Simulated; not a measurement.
Method: DFT PBE, scalar-relativistic, plane waves, PAW. Settings: cutoff 420 eV, Γ-centred meshes spaced at most about 0.3 Å⁻¹ (2π included), Gaussian smearing. No spin polarisation.

Temperature and zero-point effects are left out.

Two forms of BeZn₂O₃ were relaxed alike.

A.

```cif
data_structure
_symmetry_space_group_name_H-M 'P6_3mc'
_symmetry_Int_Tables_number 186
_cell_length_a 3.0748
_cell_length_b 3.0748
_cell_length_c 15.3970
_cell_angle_alpha 90.000
_cell_angle_beta 90.000
_cell_angle_gamma 120.000
_cell_volume 126.07
loop_
_atom_site_label
_atom_site_type_symbol
_atom_site_symmetry_multiplicity
_atom_site_Wyckoff_symbol
_atom_site_fract_x
_atom_site_fract_y
_atom_site_fract_z
_atom_site_occupancy
Be1 Be 2 b 0.33333 0.66667 0.00419 1
Zn1 Zn 2 b 0.33333 0.66667 0.66110 1
Zn2 Zn 2 b 0.66667 0.33333 0.84278 1
O1 O 2 b 0.33333 0.66667 0.10760 1
O2 O 2 b 0.33333 0.66667 0.78823 1
O3 O 2 b 0.66667 0.33333 0.97110 1
```

B.

```cif
data_structure
_symmetry_space_group_name_H-M 'Cmc2_1'
_symmetry_Int_Tables_number 36
_cell_length_a 9.2863
_cell_length_b 5.3535
_cell_length_c 4.9238
_cell_angle_alpha 90.000
_cell_angle_beta 90.000
_cell_angle_gamma 90.000
_cell_volume 244.78
loop_
_atom_site_label
_atom_site_type_symbol
_atom_site_symmetry_multiplicity
_atom_site_Wyckoff_symbol
_atom_site_fract_x
_atom_site_fract_y
_atom_site_fract_z
_atom_site_occupancy
Be1 Be 4 a 0.00000 0.15543 0.99832 1
Zn1 Zn 8 b 0.65972 0.17551 0.00017 1
O1 O 8 b 0.64640 0.81276 0.09267 1
O2 O 4 a 0.00000 0.87904 0.15679 1
```

Task: Which would you expect to be lower, and how large is the difference?

Result: B is lower, by 118 meV/atom. A has Be and Zn ordered on wurtzite sites, space group P6_3mc (No. 186), 10.5 Å³/atom and a gap of 1.56 eV on its mesh; B has Be and Zn ordered on wurtzite sites, space group Cmc2_1 (No. 36), 10.2 Å³/atom and a gap of 2.07 eV. Counting O atoms around Be and Zn (those within 1.25 times the shortest such distance or 1.15 times the sum of covalent radii, 1.27 where that leaves under three; a plus sign parts nearer from farther groups), A has Be 1+3, Zn 4 and B has Be 4, Zn 4. The denser one is the lower, and pressure would at first widen the difference. In A, Be has 1 O at 1.59 Å and 3 O at 1.85 Å; Zn on its first site is surrounded by 4 O at 1.96 Å; around O on its first site lie 1 Be at 1.59 Å and 3 Zn at 1.96 Å; 3 more sites not described. In B, around Be lie 4 O at 1.67–1.69 Å; Zn has 4 O at 2.00–2.01 Å; around O on a site of symmetry 1 lie 1 Be at 1.67 Å and 3 Zn at 2.00–2.01 Å; 1 more site not described. Both come from invented guesses. Shaken at random and relaxed again, A falls into a cell with space group Cmc2_1 (No. 36), 23 meV/atom lower, so it is a saddle point or a shallow minimum.

Kohn–Sham gaps at this level usually fall short of measured ones. Cells without such a test can be saddle points.
